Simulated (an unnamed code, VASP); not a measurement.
## Two plane-wave programs on H4CN2O

File POSCAR:

```
H4CN2O
1.0
    5.5780000000      0.0000000000      0.0000000000
    0.0000000000      5.5780000000      0.0000000000
    0.0000000000      0.0000000000      4.6860000000
H C N O
8 2 4 2
Direct
    0.2596807353      0.7596807353      0.2844454171
    0.7596807353      0.7403192647      0.7155545829
    0.7403192647      0.2403192647      0.2844454171
    0.2403192647      0.2596807353      0.7155545829
    0.1437303070      0.6437303070      0.9629631059
    0.6437303070      0.8562696930      0.0370368941
    0.8562696930      0.3562696930      0.9629631059
    0.3562696930      0.1437303070      0.0370368941
    0.0000000000      0.5000000000      0.3302353354
    0.5000000000      0.0000000000      0.6697646646
    0.1460098737      0.6460098737      0.1804389243
    0.6460098737      0.8539901263      0.8195610757
    0.8539901263      0.3539901263      0.1804389243
    0.3539901263      0.1460098737      0.8195610757
    0.0000000000      0.5000000000      0.6018241006
    0.5000000000      0.0000000000      0.3981758994
```

File INCAR.step1:

```
PREC = Accurate
ENCUT = 520
ISMEAR = -1
SIGMA = 0.02
LREAL = Auto
LASPH = T
NELM = 60
NBANDS = 38
GGA = PE
ALGO = Normal
EDIFF = 1E-4
LWAVE = T
LCHARG = F
```

INCAR.step2

```
PREC = Accurate
ENCUT = 520
EDIFF = 1E-8
ISMEAR = -1
SIGMA = 0.02
LREAL = Auto
LASPH = T
NELM = 60
ALGO = Normal
ISIF = 2
LWAVE = F
LCHARG = F
METAGGA = R2SCAN
LMIXTAU = T
LEFG = T
NBANDS = 38
ISTART = 1
```

File KPOINTS:

```
Automatic mesh
0
Gamma
  4 4 5
```

Input for the unnamed code:

```yaml
crystal:
  lattice:
    - [5.578, 0.0, 0.0]
    - [0.0, 5.578, 0.0]
    - [0.0, 0.0, 4.686]
  atoms:
    - { symbol: H, position: [0.2596807353, 0.7596807353, 0.2844454171] }
    - { symbol: H, position: [0.7596807353, 0.7403192647, 0.7155545829] }
    - { symbol: H, position: [0.7403192647, 0.2403192647, 0.2844454171] }
    - { symbol: H, position: [0.2403192647, 0.2596807353, 0.7155545829] }
    - { symbol: H, position: [0.143730307, 0.643730307, 0.9629631059] }
    - { symbol: H, position: [0.643730307, 0.856269693, 0.0370368941] }
    - { symbol: H, position: [0.856269693, 0.356269693, 0.9629631059] }
    - { symbol: H, position: [0.356269693, 0.143730307, 0.0370368941] }
    - { symbol: C, position: [0.0, 0.5, 0.3302353354] }
    - { symbol: C, position: [0.5, 0.0, 0.6697646646] }
    - { symbol: "N", position: [0.1460098737, 0.6460098737, 0.1804389243] }
    - { symbol: "N", position: [0.6460098737, 0.8539901263, 0.8195610757] }
    - { symbol: "N", position: [0.8539901263, 0.3539901263, 0.1804389243] }
    - { symbol: "N", position: [0.3539901263, 0.1460098737, 0.8195610757] }
    - { symbol: O, position: [0.0, 0.5, 0.6018241006] }
    - { symbol: O, position: [0.5, 0.0, 0.3981758994] }
kpoints:
  mp_grid: { grid: [4, 4, 5] }
scf:
  occupations: { method: fermi_dirac, width: 0.02 }
hamiltonian:
  xc: r2scan
  pseudopotentials: { kind: paw }
output:
  forces: true
  stress: true
  populations: true
  efg:
    quadrupole_moments_barn: { H: 0.00285783, "N": 0.02044, O: -0.02558 }
    contact_densities: true
```

Alike in both runs: task electric field gradients; functional r2SCAN; k mesh 4 × 4 × 5; occupations fermi-dirac, width 0.02 eV; no spin polarisation.

|  | VASP | unnamed code |
| --- | --- | --- |
| version | VASP 6.6.1 | unnamed code |
| potentials or method | VASP PAW PBE potentials, release 64 (H, C, N, O) | plane-wave PAW, scalar-relativistic |
| plane-wave cutoff (eV) | 520 | 500 |
| valence electrons in the cell | 48 | 48 |

```csv
,VASP,unnamed code,unnamed code less VASP
gap on the k mesh at the Fermi level (eV),5.56,5.55,-0.007
pressure (GPa),-1.9,-2.4,-0.42
largest component of the traceless stress (GPa),0.92,1.82,+0.903
rms of the force components (eV/Å),0.121,0.193,+0.0718
Vzz of the field gradient on the site that differs most (V/Å²),38.2,28.4,-9.78
```

Atom by atom the forces differ by 0.115 eV/Å (rms over components). The functional is the same, so the differences come from potentials, cutoffs and numerics.

Caveats: the PAW data sets were made with another functional, which shifts forces and pressure a little (VASP); an odd mesh through Γ misses points on the zone boundary, where band edges often lie. r2SCAN opens gaps a little over a GGA but as a rule still falls short of measured ones.

Run times:

- unnamed code: 14 s of wall time on 1 thread (processor not recorded), started by `dft run input.yaml --threads 1 --pin off --max-ram 2560MiB --backend cpu --events-out ev --progress --plain --runs-dir out`.

Each run was timed once on a host shared with other jobs, which can slow it. A time includes anything else that the run computed. The unnamed code was a development build. These times show the scale of the cost.
